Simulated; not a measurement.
HfGe2: settings compared

input.yaml:

```yaml
crystal:
  lattice:
    - [3.907265, 0.0, 0.0]
    - [1.953632, -7.720593, 0.0]
    - [0.0, 0.0, -3.877671]
  atoms:
    - { symbol: Ge, position: [0.75, 0.5, 0.75] }
    - { symbol: Ge, position: [0.25, 0.5, 0.25] }
    - { symbol: Hf, position: [0.106, 0.788, 0.75] }
    - { symbol: Hf, position: [0.894, 0.212, 0.25] }
    - { symbol: Ge, position: [0.441, 0.118, 0.75] }
    - { symbol: Ge, position: [0.559, 0.882, 0.25] }
  symmetry: { tolerance: 0.0003 }
kpoints:
  mp_grid: { grid: [5, 5, 5], shift: [0, 0, 0] }
magnetization:
  spin_polarized: false
scf:
  occupations: { method: fermi_dirac }
hamiltonian:
  pseudopotentials: { kind: paw }
  xc: pbe
basis:
  ecutwfc: 420
output:
  forces: true
  stress: true
  eigenvalues: true
```

Launch command:

```bash
dft run input.yaml --threads 1 --pin off --max-ram 2560MiB --backend cpu --events-out ev --progress --plain --runs-dir out
```

Origin of the cell: a known structure type with other elements, at an estimated volume, so it need not be a known compound.

The smearing width isn't typed, so it takes its default of 0.1 eV.

Output of this run (shortened):

```
Pseudopotentials: kind: paw
Pseudopotential: Ge, paw, valence charge 14, recommended cutoff 420 eV (normal), Ge.paw
Pseudopotential: Hf, paw, valence charge 26, recommended cutoff 420 eV (normal), Hf.paw
Functional definition: PBE
  exchange = pbe_x(kappa = kappa, mu = beta*pi^2/3)
  correlation = pbe_c(beta = beta)
Crystal: 6 atoms, lattice volume = 116.975 Å³
Basis set: ecut = 420 eV, 2319 PW (Γ), exchange–correlation on 54×108×54 points (8 copies of the dense FFT grid, shifted against one another)
Bands: 65, of which v1, the nominal top of the filled ones, is band 54 counted from 1 (53 counted from 0)
Symmetry: 8 space group operations
Space group: Cmcm (ITA 63), of the structure as read, at distance tolerance 1.5e-3 Å
k-points: 27 of 125
[… 4 lines left out …]
Initial density: superposition of atomic densities (neutral atoms: chi_scale 0, normalization atom), corrected by the library's trained network
Functional: x = pbe(κ = 0.804, μ = 0.219515), c = pbe(β = 0.066725)
SCF iter   1: F=—  HF=-48625.338832 eV  Δρ=2.40e-3  dr2=1.96e-2
SCF iter   2: F=—  HF=-48625.339490 eV  Δρ=1.53e-3  dr2=9.67e-3
SCF iter   3: F=—  HF=-48625.339283 eV  Δρ=4.50e-4  dr2=7.77e-4
SCF iter   4: F=—  HF=-48625.338822 eV  Δρ=3.14e-4  dr2=2.28e-4
SCF iter   5: F=—  HF=-48625.338819 eV  Δρ=9.05e-5  dr2=1.25e-5
SCF iter   6: F=—  HF=-48625.338820 eV  Δρ=3.80e-5  dr2=3.39e-6
SCF iter   7: F=—  HF=-48625.338820 eV  Δρ=2.97e-5  dr2=1.69e-6
SCF iter   8: F=-48625.338819 eV  HF=-48625.338819 eV  Δρ=6.71e-6  dr2=9.53e-8
SCF 1 converged in 8 iterations: F = -48625.338819 eV  dr2 = 9.53e-8
SCF converged after 8 iterations
Free energy (F): -48625.338819 eV
Harris-Foulkes:  -48625.338819 eV  (|F-HF|=1.98e-8)
Internal energy: -48625.280379 eV  (E = F + TS)
E sigma→0 (E₀):  -48625.309599 eV
Entropy (-TS):   -0.058441 eV (-9.740 meV/atom)
Fermi energy:    15.004872 eV
--- Per-component energies (eV) ---
  E_band       = -458.354072
  E_kinetic    = 1284.726684
  E_local      = -19416.869883  (includes V_loc(G=0)·N_el)
  E_nonlocal   = -820.042261
  E_hartree    = 8836.631348
  E_xc         = -900.555744
  E_vxc        = -788.911694  (∫ρ·V_xc dr)
  E_paw        = -21927.401458  (= ΣΔE_a)
  E_vpaw       = 1609.490694  (= ΣTr[D̂ρ^β])
  E_aug_tail   = 0.001286  (compensation charges beyond the density's cutoff)
  E_ewald      = -15681.770350
  E_smearing   = -0.058441  (= −TS)
  Σ components = -48625.338819   (vs F -48625.338819, Δ=0.00e0)
--- Forces (eV/Å), atoms counted from 1 ---
  atom   1  Ge     0.000000     0.021784    -0.000000
  atom   2  Ge    -0.000000    -0.021784     0.000000
  atom   3  Hf    -0.000000    -0.097553    -0.000000
  atom   4  Hf     0.000000     0.097553     0.000000
  atom   5  Ge    -0.000000    -0.218836    -0.000000
  atom   6  Ge     0.000000     0.218836     0.000000
  max |Σ_I F_I| component: 2.78e-17 eV/Å
--- Stress (GPa, compression-positive) ---
       -6.347053       0.000000       0.000000
        0.000000      -6.145754      -0.000000
        0.000000      -0.000000      -7.393448
  P = ⅓ Tr σ = -6.6288 GPa (-66.288 kbar)
```

The same input was run again with these changes:

1. `scf.mixing.algorithm` default → broyden; `scf.mixing.beta` default → 0.7; `hamiltonian.hubbard` default → { sites: [{ species: Hf, l: d, u_eff: 2.0 }], double_counting: fll }; `crystal.symmetry` { tolerance: 0.0003 } → { detect: false }
2. `scf.lower_state_search` default → light
3. `accuracy` default → high; `scf.eigensolver.kind` default → davidson; `hamiltonian.dispersion` default → d3bjatm
4. `crystal.atoms[0].symbol` Ge → ge; `scf.max_iter` default → 100

```tsv
run	end	SCF iterations	P (GPa)	max force component (eV/Å)	moment (μB)	ΔE(σ→0) (meV/atom)
base	converged	8	-6.63	0.219	–	0
1	converged	13	-4.98	0.234	–	–
2	converged	8	-6.63	0.219	–	0.00
3	converged	13	-9.55	0.220	–	–
4	input refused	0	–	–	–	–
```

Energies are compared only where functional, datasets, charge and starting cell are the same.

Caveats of the base run: no moments, though an odd count or open d shells may carry them; no spin-orbit coupling, though heavy elements are present; the k mesh is coarse if the cell is a metal.

Time of the base run: 12 s of wall time on 1 CPU thread(s) of a shared host, from the program's own first density.
